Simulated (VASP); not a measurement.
GdZn: single point with VASP

System: GdZn, 2 atoms in the cell.

VASP input. INCAR
```
ISMEAR = -1
SIGMA = 0.1
ISIF = 2
LSORBIT = .TRUE.
MAGMOM = 7 0 0  0 0 0
LMAXMIX = 6
NBANDS = 52
LASPH = .TRUE.
NELM = 200
LREAL = .FALSE.
EDIFF = 1E-8
ALGO = Normal
GGA_COMPAT = .FALSE.
PREC = Accurate
ENCUT = 445.7
ISTART = 1
ICHARG = 0
NELMIN = 4
LORBIT = 11
```

KPOINTS
```
mesh
0
Gamma
6 6 6
0 0 0
```

POSCAR
```
GdZn
1.0
     3.600000    0.000000    0.000000
     0.000000    3.600000    0.000000
     0.000000    0.000000    3.780000
Gd Zn
1 1
Direct
  0.000000 0.000000 0.000000
  0.500000 0.500000 0.500000
```

Potentials (PBE.64), in the order of POSCAR: Gd Zn

The WAVECAR comes from an earlier, cheaper step on the same cell.

What the run gave

```yaml
Pressure: -2.30 GPa
Free_energy_TOTEN: -14.1816 eV
Energy_σ→0: -14.1438 eV
Smearing_term_TS: 37.8 meV/atom
Net_spin_moment: 7.37 μB
Valence_electrons: 30
Irreducible_k-points: 80
```

Stress in kB (compression positive), XX YY ZZ XY YZ ZX:
```
-17.09  -17.20  -34.68  0.00  0.00  0.00
```

VASP prints the stress at a fixed plane-wave basis, so it holds the Pulay stress of this cutoff.

The cell is a model and need not be the structure known for this compound. The k-mesh is modest, so these values aren't fully converged in k. With an open f shell the self-consistent state may not be the lowest one.

The VASP run behind this (2 atoms in its input) took 3 min (wall time) on one MPI rank (processor not recorded). Launch command: `vasp_ncl`. The host was shared with other jobs, which can slow a run.
